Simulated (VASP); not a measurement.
Runs of VASP 6.6.1 on TiP. Symmetry: F-43m, No. 216, cubic system. The conventional cell has a = 5.551 Å, b = 5.551 Å, c = 5.551 Å, α = 90.00°, β = 90.00°, γ = 90.00°. Around Ti (site symmetry -43m) lie 4 P at 2.40 Å. P (site symmetry -43m) is surrounded by 4 Ti at 2.40 Å. The cell was built by a generator and needn't be a form met in nature.

```tsv
task	level	potentials or basis	cell	k mesh	cutoff (eV)	smearing	grid for exact exchange (PRECFOCK)	exchange at q = 0	mesh quality	gap on the mesh (eV)	pressure (GPa)
single point	PBE	VASP PAW PBE potentials, release 64 (Ti_sv, P)	as given	8 × 8 × 8	520	fermi-dirac 0.05 eV	-	-	not flagged	none	(a)
relaxation of cell and atoms	PBE	VASP PAW PBE potentials, release 64 (Ti_sv, P)	relaxed	8 × 8 × 8	600	gaussian 0.05 eV	-	-	not flagged	none	0.0
relaxation of cell and atoms	PBEsol	VASP PAW PBE potentials, release 64 (Ti_sv, P)	relaxed	8 × 8 × 8	600	gaussian 0.05 eV	-	-	not flagged	none	0.0
single point	PBE0	VASP PAW PBE potentials, release 54 (Ti, P)	as given	4 × 4 × 4	500	fermi-dirac 0.1 eV	Normal	truncated	coarse	none	-2.7
```

Alike in all rows: no spin polarisation.

Question: Fill in the values left out.

Answer: (a) 0.1.

Caveats: some runs use coarse meshes; the PAW data sets were made with another functional, which shifts forces and pressure a little (some runs); the relaxation stopped at its first step, so nothing moved (some runs).

A gap of «none» marks a metal or a gap under the smearing width.

The runs don't all hold the same shells in valence.

Wall-clock times with 2 atoms in the input: PBE single point, 36 s; PBE cell relaxation, 43 s; PBEsol cell relaxation, 54 s; PBE0 single point, 8 min. They ran on one MPI rank of Intel Xeon Platinum 8175M (Skylake/Cascade Lake). Launch command: `mpirun -np 1 vasp_std > vasp.out`. Each time covers all that its run computed. The hosts were shared, so the times are rough.
